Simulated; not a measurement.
Level of theory: DFT PBE, scalar-relativistic, plane waves, PAW. Cutoff 420 eV, Γ-centred meshes of about 0.25 Å⁻¹ or finer for metals and 0.3 Å⁻¹ for insulators (2π included), Gaussian smearing. Collinear spin where magnetic atoms keep a moment.

All energies are static (0 K, no zero-point motion).

Compare these two cells of Zn2NiO4, each relaxed at this level.

A. (no moments)

```xyz
14
Lattice="-2.9134 2.9424 4.3042 2.9134 -2.9424 4.3042 2.9134 2.9424 -4.3042" Properties=species:S:1:pos:R:3 pbc="T T T"
Zn    0.0000    1.4712    1.2515
Zn    2.9134    1.4712    3.0527
Zn    1.4567    1.4712   -2.1521
Zn    1.4567   -1.4712    2.1521
Ni    2.9134    0.0000    0.0000
Ni    0.0000    0.0000    4.3042
O     1.6399    1.4712    0.0162
O     0.0000    3.0287    2.4145
O     4.1868    1.4712    0.0162
O     2.9134    2.8561   -1.8898
O     0.0000    0.0863    6.1940
O     2.9134   -0.0863    1.8898
O     1.2735    1.4712    4.2881
O    -1.2735    1.4712    4.2881
```

B. (ferromagnetic moments up to 1.8 μB)

```xyz
14
Lattice="0.0000 4.2226 4.2226 4.2226 0.0000 4.2226 4.2226 4.2226 0.0000" Properties=species:S:1:pos:R:3 pbc="T T T"
Zn    1.0557    3.1670    3.1670
Zn    3.1670    1.0557    3.1670
Zn    1.0557    1.0557    1.0557
Zn    3.1670    3.1670    1.0557
Ni    4.2226    4.2226    4.2226
Ni    6.3339    6.3339    6.3339
O     5.2988    3.1465    5.2988
O     5.2988    5.2988    3.1465
O     3.1465    5.2988    5.2988
O     3.1465    3.1465    3.1465
O     5.2578    7.4101    5.2578
O     7.4101    5.2578    5.2578
O     7.4101    7.4101    7.4101
O     5.2578    5.2578    7.4101
```

Question: Which arrangement of the elements on these sites is preferred, and by what margin?

Answer: A is lower, by 195 meV/atom. The two share one framework of sites and differ in which element sits where. A has space group Imma (No. 74), 10.5 Å³/atom and no gap on its mesh; B has the spinel type, space group Fd-3m (No. 227), 10.8 Å³/atom and no gap. Counting O atoms around Ni and Zn (those within 1.25 times the shortest such distance or 1.15 times the sum of covalent radii; a slash parts the counts of unlike sites), A has Zn 4/6, Ni 6 and B has Zn 6, Ni 4. Their magnetic states differ too. In A, Zn on a site of symmetry mm2 has 4 O at 1.94–2.05 Å; Ni has 6 O at 1.89–1.95 Å; O on its first site is surrounded by 2 Ni at 1.95 Å and 2 Zn at 2.05–2.18 Å; 2 more sites not described. In B, Zn has 6 O at 2.09 Å; Ni has 4 O at 1.86 Å; O has 1 Ni at 1.86 Å and 3 Zn at 2.09 Å. Both come from trial cells of a structure search.

No Hubbard U is applied to the open shell of Ni. The magnetic state reached may not be the lowest. Trial moments fell under 0.15 μB along the way in Imma; another start might hold them. In such compounds a missing gap is often an artefact of a semilocal functional without U, since the open shell pins the Fermi level. Cells relaxed within their symmetry can be saddle points.

Timing: 3 of the runs behind this (PBE cell relaxation; inputs of 14 atoms) took 2.6 to 6.4 min of wall time each, on one thread of Arm Neoverse V2. Launch command: `dft run input.yaml --threads 1 --pin off --max-ram 2560MiB --backend cpu --events-out ev --progress --plain --runs-dir out`. The hosts were shared, and the program was a development build.
